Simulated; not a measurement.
**Energy, volume and coordination in Sc₄As₃**

Level of theory: DFT PBE, scalar-relativistic, plane waves, PAW. All cells share a 420 eV cutoff and Γ-centred k meshes spaced about 0.3 Å⁻¹ or finer (0.25 for metals, 2π included). No spin polarisation.

All energies are static (0 K, no zero-point motion). Rows are sorted by volume; energies count from the lowest form computed. Coordination counts As atoms around Sc (those within 1.25 times the shortest such distance or 1.15 times the sum of covalent radii; a slash parts the counts of unlike sites).

```
row    form    source  atoms  coordination  V (Å³/atom)  gap on mesh (eV)  ΔE (meV/atom)
  1   I-43d  invented     14          Sc 6         19.5                 0              0
  2    R-3m  invented      7        Sc 3/6         22.3                 0            105
  3    Cmmm  invented      7        Sc 4/5         22.5                 0             89
  4   Pm-3m  invented      7        Sc 4/6         22.5                 0              ?
  5  I4/mmm  invented      7        Sc 4/5         22.5                 0            100
```

The cell of row 4:

```
CELL_PARAMETERS angstrom
5.40125 0.00000 0.00000
0.00000 5.40125 0.00000
0.00000 0.00000 5.40125
ATOMIC_POSITIONS crystal
Sc 0.00000 0.50000 0.50000
Sc 0.50000 0.00000 0.50000
Sc 0.50000 0.50000 0.00000
Sc 0.00000 0.00000 0.00000
As 0.50000 0.00000 0.00000
As 0.00000 0.50000 0.00000
As 0.00000 0.00000 0.50000
```

Question: Estimate the missing energy, and say where the row ranks.

Answer: 124 meV/atom, which puts it above row 2, the highest in the table. Counting As atoms around Sc, row 4 has Sc 4/6 and the lowest form (row 1) has Sc 6.

An observed structure of this formula, if there is one, may be missing.

For metals, differences of a few meV/atom aren't resolved. A magnetic state wasn't ruled out in cells without spin, among them R-3m, Pm-3m. Cells relaxed within their symmetry can be saddle points. Some candidate types were left out of the draw beforehand, so a known form may be missing.

Wall time of the runs, where recorded: PBE cell relaxation (10 runs, 7 to 14 atoms), 16 s to 5.2 min each on one thread; PBE phonon run, 8.6 min on 3 threads. They ran on Intel Xeon 6975P-C (Granite Rapids). Launch command of the longest: `dft run input.yaml --threads 3 --pin off --max-ram 7680MiB --backend cpu --events-out ev --progress --plain --runs-dir out`. The times give a sense of scale, and aren't a controlled comparison. The hosts were shared, and the program was a development build.
